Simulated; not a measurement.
Input and command of a calculation (plane waves; scalar-relativistic PAW potentials unless the input names others):

```yaml
crystal:
  lattice:
    - [16.9, 0.0, 0.0]
    - [0.0, 9.9, 0.0]
    - [0.0, 0.0, 3.8754049771]
  atoms:
    - { symbol: Si, position: [0.3306486105, 0.4670435986, 0.0] }
    - { symbol: Si, position: [0.5352747376, 0.4752053731, 0.5] }
    - { symbol: Si, position: [0.7357231342, 0.4669608456, 0.0], spin: 1.0 }
    - { symbol: Ge, position: [0.2630781419, 0.5336696999, 0.5], spin: 1.0 }
    - { symbol: Ge, position: [0.4656159356, 0.522054821, 0.0] }
    - { symbol: Ge, position: [0.6696594402, 0.5350656618, 0.5] }
basis:
  ecutwfc: 420
kpoints:
  mp_grid: { grid: [1, 1, 23] }
hamiltonian:
  xc: pbesol
scf:
  occupations: { method: gaussian, width: 0.05 }
  max_iter: 80
output:
  forces: true
  Eigenvalues: true
  stress: true
magnetization:
  spin_polarized: true
```

```bash
dft run input.yaml --threads 4 --pin off --max-ram 11264MiB --backend cpu --events-out ev --progress --plain --runs-dir out
```

Question: Will this input run?

Answer: The program refuses it, because of a misspelt key (the key output.eigenvalues typed as Eigenvalues). With the key spelt rightly it is accepted.

Abridged log:
```
Error: YAML parse error: error: line 24 column 3: unknown field `Eigenvalues`, expected one of write_density, write_potential, write_potential_components, volumetric_format, write_bands, fatbands, populations, hubbard, elf, band_densities, bader, dos, optics, efg, charged_corrections, wannier, polarization, topological_invariants, transmission, current_voltage, crpa, pair_interaction, rpa_energy, embedding, core_levels, xc_energy_on_converged_density, boltztrap, local_orbitals, orbitals, eigenstates, states_by_energy, atomic_orbital_hamiltonian, active_space, given_orbital_levels, support_matr ...
  --> <input>:24:3
   |
22 | output:
23 |   forces: true
24 |   Eigenvalues: true
   |   ^ unknown field `Eigenvalues`, expected one of write_density, write_potential, write_potential_components, volumetric_format, write_bands, fatbands, populations, hubbard, elf, band_densities, bader, dos, optics, efg, charged_corrections, wannier, polarization, topological_invariants, transmission, current_voltage, crpa, pair_interaction, rpa_energy, embedding, core_levels, xc_energy_on_converged_density, boltztrap, local_orbitals, orbitals, eigenstates, states_by_energy, atomic_orbital_hamiltonian, active_space, given_orbital_levels, support_matrices, forces, stress, cutoff_correction,  ...
25 |   stress: true
26 | magnetization:
   |
```